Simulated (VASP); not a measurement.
Write the native input for VASP 6.6.1 that does the following.

| Quantity | Value |
| --- | --- |
| Task | relaxation of cell and atoms |
| Functional | PBE |
| Potentials or basis | VASP PAW PBE potentials, release 64 (Mg, Zn, O) |
| Cutoff | 520 eV |
| k mesh | 4 × 4 × 3 |
| Occupations | gaussian, width 0.15 eV |
| Spin | no spin polarisation |
| Further INCAR settings | PREC = Normal; ALGO = Fast; EDIFF = 0.0001; IBRION = 2; EDIFFG = -0.08; NSW = 24; ISIF = 3 |

The structure of MgZn2O3 lies in POSCAR:

```
MgZn2O3
1.0
    4.1122201300      0.0000000000      0.0000000000
   -2.0561100700      3.5612871000      0.0000000000
    0.0000000000      0.0000000000      6.2130128400
Mg Zn O
1 2 3
Direct
    0.0000000000      0.0000000000      0.9614389400
    0.0000000000      0.0000000000      0.4021466700
    0.0000000000      0.0000000000      0.6767044600
    0.5000000000      0.0000000000      0.4648138800
    0.0000000000      0.5000000000      0.4648138800
    0.5000000000      0.5000000000      0.4648138800
```

The cell was built by a generator and needn't be a form met in nature.

These files were run (other wordings do the same):

INCAR

```
SYSTEM = MgZn2O3
ALGO     = Fast           ! electronic algorithm
EDIFF    = 1E-4           ! SCF threshold, eV
EDIFFG   = -0.08          ! ionic threshold
ENCUT    = 520            ! plane-wave cutoff, eV
GGA      = PE             ! functional
IBRION   = 2              ! ionic algorithm
ISIF     = 3              ! what is computed and relaxed
ISMEAR   = 0              ! smearing method
LASPH    = .True.         ! aspherical terms in the spheres
LCHARG   = .False.        ! write CHGCAR
LREAL    = .False.        ! projectors in reciprocal space
LWAVE    = .False.        ! write WAVECAR
NELM     = 60             ! most SCF steps
NSW      = 24             ! ionic steps
PREC     = Normal         ! precision mode
SIGMA    = 0.15           ! smearing width, eV
```

KPOINTS

```
k-points
0
Gamma
  4 4 3
  0 0 0
```

Potentials or basis: VASP PAW PBE potentials, release 64 (Mg, Zn, O).

Run with:

```sh
$ cat potpaw_PBE.64/Mg/POTCAR potpaw_PBE.64/Zn/POTCAR potpaw_PBE.64/O/POTCAR > POTCAR
$ mpirun -np 1 vasp_std > vasp.out
```

Results of the run:

```json
{
 "Relaxed volume": "17.58 Å³/atom",
 "Relaxed cell": "a = 3.999 Å, b = 3.999 Å, c = 7.615 Å, α = 90.00°, β = 90.00°, γ = 120.00°",
 "Space group after relaxing (to 0.05 Å)": "P6/mmm (No. 191)",
 "Energy gained by relaxing": "1330.6 meV/atom",
 "Ionic steps": "19",
 "Pressure after relaxing": "0.4 GPa",
 "Largest force after relaxing": "0.041 eV/Å",
 "Band gap on the k mesh": "none (metal or under the smearing width)"
}
```

Caveat: the k mesh is coarse (spacing up to 0.44 Å⁻¹), so the values aren't converged; the volume moved by over 15 % at a fixed basis, so the end points are rough; the relaxation stopped at a loose force limit of 0.08 eV/Å, so its end isn't a converged minimum.

Run time: 84 s on 1 thread of Intel(R) Xeon(R) 6975P-C (Granite Rapids) (shared host), peak memory 0.16 GiB.
